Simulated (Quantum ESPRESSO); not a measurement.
# LiF (Griceite): modes at Γ and the response to a field, part 3 of 5

Aim: the zone-centre modes of LiF (Griceite).

Quantum ESPRESSO 7.5; DFT PBE, scalar-relativistic, plane waves, GBRV ultrasoft pseudopotentials.

So far. Step 5 (Zone-centre response): The acoustic modes at Γ come out as far as 2.8 cm⁻¹ from zero, where they should vanish, a small numerical error; the Born charges miss their sum rule by 0.0011 e, which is good. Step 6 (Zone-centre analysis): The rule moves no optical mode by more than 0.1 cm⁻¹.

**7. A frozen mode**

The atoms are moved along one mode, by 0.015 Å at most in any Cartesian component, and the restoring forces give its frequency without the response code: a check of the response kernel of this functional.

Contents of frozen.in:

```
&CONTROL
  calculation = 'scf'
  prefix      = 'x'
  outdir      = './tmp'
  pseudo_dir  = './pseudo'
  tprnfor     = .true.
/
&SYSTEM
  ibrav       = 0
  nat         = 2
  ntyp        = 2
  ecutwfc     = 55.0
  ecutrho     = 440.0
  occupations = 'fixed'
  nbnd        = 7
/
&ELECTRONS
  conv_thr         = 1.0d-11
  mixing_beta      = 0.7
  electron_maxstep = 100
/
ATOMIC_SPECIES
 Li      6.9400  Li.upf
 F      18.9984  F.upf
CELL_PARAMETERS angstrom
    -2.033025704    0.000000000    2.033025704
     0.000000000    2.033025704    2.033025704
    -2.033025704    2.033025704    0.000000000
ATOMIC_POSITIONS crystal
 Li    -0.003689083   0.003689083  -0.003689083
 F      0.501347751   0.498652249   0.501347751
K_POINTS automatic
 12 12 12 0 0 0
```

On the command line:

```bash
> OMP_NUM_THREADS=1 mpirun -n 4 pw.x -nk 4 -in frozen.in > frozen.out
```

Log:

```text
[banner, memory and clock lines left out]
Program PWSCF v.7.5

     Message from routine setup:
     using ibrav=0 with symmetry is DISCOURAGED, use correct ibrav instead

     G-vector sticks info

     bravais-lattice index     =            0
     lattice parameter (alat)  =       5.4332  a.u.
     unit-cell volume          =     113.4110 (a.u.)^3
     number of atoms/cell      =            2
     number of atomic types    =            2
     number of electrons       =        10.00
     number of Kohn-Sham states=            7
     kinetic-energy cutoff     =      55.0000  Ry
     charge density cutoff     =     440.0000  Ry
     scf convergence threshold =      1.0E-11
     mixing beta               =       0.7000
     number of iterations used =            8  plain     mixing
     Exchange-correlation=  SLA  PW   PBX  PBC
                           (   1   4   3   4   0   0   0)

     celldm(1)=   5.433213  celldm(2)=   0.000000  celldm(3)=   0.000000
     celldm(4)=   0.000000  celldm(5)=   0.000000  celldm(6)=   0.000000

     crystal axes: (cart. coord. in units of alat)
               a(1) = (  -0.707107   0.000000   0.707107 )
               a(2) = (   0.000000   0.707107   0.707107 )
               a(3) = (  -0.707107   0.707107   0.000000 )

     reciprocal axes: (cart. coord. in units 2 pi/alat)
               b(1) = ( -0.707107 -0.707107  0.707107 )
               b(2) = (  0.707107  0.707107  0.707107 )
               b(3) = ( -0.707107  0.707107 -0.707107 )

     PseudoPot. # 1 for Li read from file:
     ./pseudo/Li.upf
     Pseudo is Ultrasoft, Zval =  3.0
     Using radial grid of  751 points,  5 beta functions with:
                l(1) =   0
                l(2) =   0
                l(3) =   0
                l(4) =   1
                l(5) =   1
     Q(r) pseudized with 10 coefficients,  rinner =    1.150   1.150   1.150

     PseudoPot. # 2 for F  read from file:
     ./pseudo/F.upf
     Pseudo is Ultrasoft, Zval =  7.0
     Using radial grid of  799 points,  4 beta functions with:
                l(1) =   0
                l(2) =   0
                l(3) =   1
                l(4) =   1
     Q(r) pseudized with  8 coefficients,  rinner =    0.950   0.950   0.950

     atomic species   valence    mass     pseudopotential
     Li                3.00     6.94000     Li( 1.00)
     F                 7.00    18.99840     F ( 1.00)

      8 Sym. Ops. (no inversion) found

   Cartesian axes

     site n.     atom                  positions (alat units)
         1        Li     tau(   1) = (   0.0052172   0.0000000   0.0000000  )
         2        F      tau(   2) = (  -0.7090128   0.7071068   0.7071068  )

     number of k points=   163

     Number of k-points >= 100: set verbosity='high' to print them.

     Dense  grid:    17573 G-vectors     FFT dimensions: (  40,  40,  40)

     Smooth grid:     6231 G-vectors     FFT dimensions: (  25,  25,  25)

     Initial potential from superposition of free atoms

     starting charge       9.5493, renormalised to      10.0000
     Starting wfcs are    9 randomized atomic wfcs

     per-process dynamical memory:    19.1 Mb

     Self-consistent Calculation

     iteration #  1     ecut=    55.00 Ry     beta= 0.70
     Davidson diagonalization with overlap
     ethr =  1.00E-02,  avg # of iterations =  3.1

     Threshold (ethr) on eigenvalues was too large:
     Diagonalizing with lowered threshold

     Davidson diagonalization with overlap
     ethr =  2.93E-04,  avg # of iterations =  2.2

     total energy              =     -63.35968482 Ry
     estimated scf accuracy    <       0.03183477 Ry

     iteration #  2     ecut=    55.00 Ry     beta= 0.70
     Davidson diagonalization with overlap
     ethr =  3.18E-04,  avg # of iterations =  2.0

     total energy              =     -63.36237271 Ry
     estimated scf accuracy    <       0.00858687 Ry

     iteration #  3     ecut=    55.00 Ry     beta= 0.70
     Davidson diagonalization with overlap
     ethr =  8.59E-05,  avg # of iterations =  2.1

     total energy              =     -63.36485543 Ry
     estimated scf accuracy    <       0.00124664 Ry

     iteration #  4     ecut=    55.00 Ry     beta= 0.70
     Davidson diagonalization with overlap
     ethr =  1.25E-05,  avg # of iterations =  2.7

     total energy              =     -63.36507048 Ry
     estimated scf accuracy    <       0.00000831 Ry

     iteration #  5     ecut=    55.00 Ry     beta= 0.70
     Davidson diagonalization with overlap
     ethr =  8.31E-08,  avg # of iterations =  4.2

     total energy              =     -63.36507947 Ry
     estimated scf accuracy    <       0.00000440 Ry

     iteration #  6     ecut=    55.00 Ry     beta= 0.70
     Davidson diagonalization with overlap
     ethr =  4.40E-08,  avg # of iterations =  2.0

     total energy              =     -63.36508065 Ry
     estimated scf accuracy    <       0.00000021 Ry

     iteration #  7     ecut=    55.00 Ry     beta= 0.70
     Davidson diagonalization with overlap
     ethr =  2.14E-09,  avg # of iterations =  2.0

     total energy              =     -63.36508069 Ry
     estimated scf accuracy    <          3.0E-09 Ry

     iteration #  8     ecut=    55.00 Ry     beta= 0.70
     Davidson diagonalization with overlap
     ethr =  2.99E-11,  avg # of iterations =  3.2

     total energy              =     -63.36508070 Ry
     estimated scf accuracy    <          5.3E-11 Ry

     iteration #  9     ecut=    55.00 Ry     beta= 0.70
     Davidson diagonalization with overlap
     ethr =  5.34E-13,  avg # of iterations =  3.3

     total energy              =     -63.36508070 Ry
     estimated scf accuracy    <          1.3E-11 Ry

     iteration # 10     ecut=    55.00 Ry     beta= 0.70
     Davidson diagonalization with overlap
     ethr =  1.33E-13,  avg # of iterations =  1.5

     End of self-consistent calculation

     Number of k-points >= 100: set verbosity='high' to print the bands.

     highest occupied, lowest unoccupied level (ev):     0.6484    9.4684

!    total energy              =     -63.36508070 Ry
     estimated scf accuracy    <          1.6E-12 Ry

     The total energy is the sum of the following terms:
     one-electron contribution =     -27.61022262 Ry
     hartree contribution      =      17.73289626 Ry
     xc contribution           =     -12.92384686 Ry
     ewald contribution        =     -40.56390749 Ry

     convergence has been achieved in  10 iterations

     Forces acting on atoms (cartesian axes, Ry/au):

     atom    1 type  1   force =    -0.00108543    0.00000000   -0.00000000
     atom    2 type  2   force =     0.00108543   -0.00000000    0.00000000

     Total force =     0.001535     Total SCF correction =     0.000000

     XML data file, charge density, pseudopotentials, collected wavefunctions
```

Wall time 3.5 s (4 MPI ranks of Arm Neoverse V2, shared host); 14 s of CPU time.

Read from the output:

| Quantity | Value |
| --- | --- |
| gap on the k-mesh | 8.82 eV |
| frequency from the forces | 270 cm⁻¹ |
| frequency from linear response | 269.4 cm⁻¹ |

The forces give 270.0 cm⁻¹ against 269.4 cm⁻¹ from linear response after the sum rule.

**8. Modes along a direction of q (1 0 0)**

A longitudinal polar mode sets up a macroscopic field that stiffens it; the term hangs on the direction from which q goes to zero.

Contents of dynmat.in:

```
&INPUT
  fildyn = 'g.dyn'
  asr    = 'simple'
  fileig = 'dynmat.eig'
  q(1)   = 1.0
  q(2)   = 0.0
  q(3)   = 0.0
/
```

On the command line:

```bash
> dynmat.x -in dynmat.in > dynmat.out
```

Log:

```text
[banner, memory and clock lines left out]
Program DYNMAT v.7.5

     Reading Dynamical Matrix from file g.dyn
     ...Force constants read
     ...epsilon and Z* read

     Polarizability (A^3 units)
     multiply by 0.742279 for Clausius-Mossotti correction
         1.393007   -0.000000   -0.000000
        -0.000000    1.393007   -0.000000
        -0.000000   -0.000000    1.393007

     IR activities are in (D/A)^2/amu units

# mode   [cm-1]    [THz]      IR
    1     -0.00   -0.0000    0.0000
    2     -0.00   -0.0000    0.0000
    3      0.00    0.0000    0.0000
    4    269.37    8.0756    5.0219
    5    269.37    8.0756    5.0219
    6    620.27   18.5951    5.0219
```

Run time: 0.44 s. Hardware: 1 thread.

This step gave:

* highest mode moved by the LO-TO term: 620.3 cm⁻¹

Zone-centre frequencies as printed; negative means imaginary. Modes:

```
mode  frequency (cm⁻¹)
   1                 0
   2                 0
   3                 0
   4             269.4
   5             269.4
   6             620.3
```

The field moves one mode, from 269 to 620 cm⁻¹; the others stay.

**9. Ground state, volume × 0.94**

Bonds stiffen under compression, so frequencies follow the volume; the atoms are not relaxed anew.

Contents of scf.in:

```
&CONTROL
  calculation = 'scf'
  prefix      = 'x'
  outdir      = './tmp'
  pseudo_dir  = './pseudo'
  tprnfor     = .true.
  tstress     = .true.
/
&SYSTEM
  ibrav       = 0
  nat         = 2
  ntyp        = 2
  ecutwfc     = 55.0
  ecutrho     = 440.0
  occupations = 'fixed'
  nbnd        = 7
/
&ELECTRONS
  conv_thr         = 1.0d-12
  mixing_beta      = 0.7
  electron_maxstep = 100
/
ATOMIC_SPECIES
 Li      6.9400  Li.upf
 F      18.9984  F.upf
CELL_PARAMETERS angstrom
    -1.991523738    0.000000000    1.991523738
     0.000000000    1.991523738    1.991523738
    -1.991523738    1.991523738    0.000000000
ATOMIC_POSITIONS crystal
 Li     0.000000000   0.000000000   0.000000000
 F      0.500000000   0.500000000   0.500000000
K_POINTS automatic
 12 12 12 0 0 0
```

On the command line:

```bash
> OMP_NUM_THREADS=1 mpirun -n 4 pw.x -nk 4 -in scf.in > scf.out
```

Log:

```text
[banners, grids, parts of the stress and lines that vanish by symmetry left out]
[banner, memory and clock lines left out]
Program PWSCF v.7.5

[...]
kinetic-energy cutoff     =      55.0000  Ry
     charge density cutoff     =     440.0000  Ry
     scf convergence threshold =      1.0E-12
[...]
Exchange-correlation=  SLA  PW   PBX  PBC
                           (   1   4   3   4   0   0   0)
[...]
48 Sym. Ops., with inversion, found
[...]
number of k points=    72
[...]
End of self-consistent calculation
[...]
highest occupied, lowest unoccupied level (ev):     1.1415   10.5122
!    total energy              =     -63.36406152 Ry
[...]
convergence has been achieved in  13 iterations
[...]
atom    1 type  1   force =     0.00000000    0.00000000    0.00000000
     atom    2 type  2   force =     0.00000000    0.00000000    0.00000000
     Total force =     0.000000     Total SCF correction =     0.000000
[...]
total   stress  (Ry/bohr**3)                   (kbar)     P=       47.17
[...]
XML data file, charge density, pseudopotentials, collected wavefunctions
```

Wall time 2.5 s (4 MPI ranks).

Read from the output:

```yaml
volume_per_atom: 7.899 Å³
pressure: 4.717 GPa
gap_on_the_k_mesh: 9.371 eV
```

(Continued in part 4 of 5.)

[Host names and launcher messages were left out of these logs when they were recorded.]

[Logs are printed without paths, hosts, clocks, repeated set-up lines and the standing remarks that a program may print on its own settings, such as how far it seeks lower states.]

[Hosts, paths, dates, database ids (printed as entryN), source tags and the programs' standing remarks are cut or masked in the printed files.]
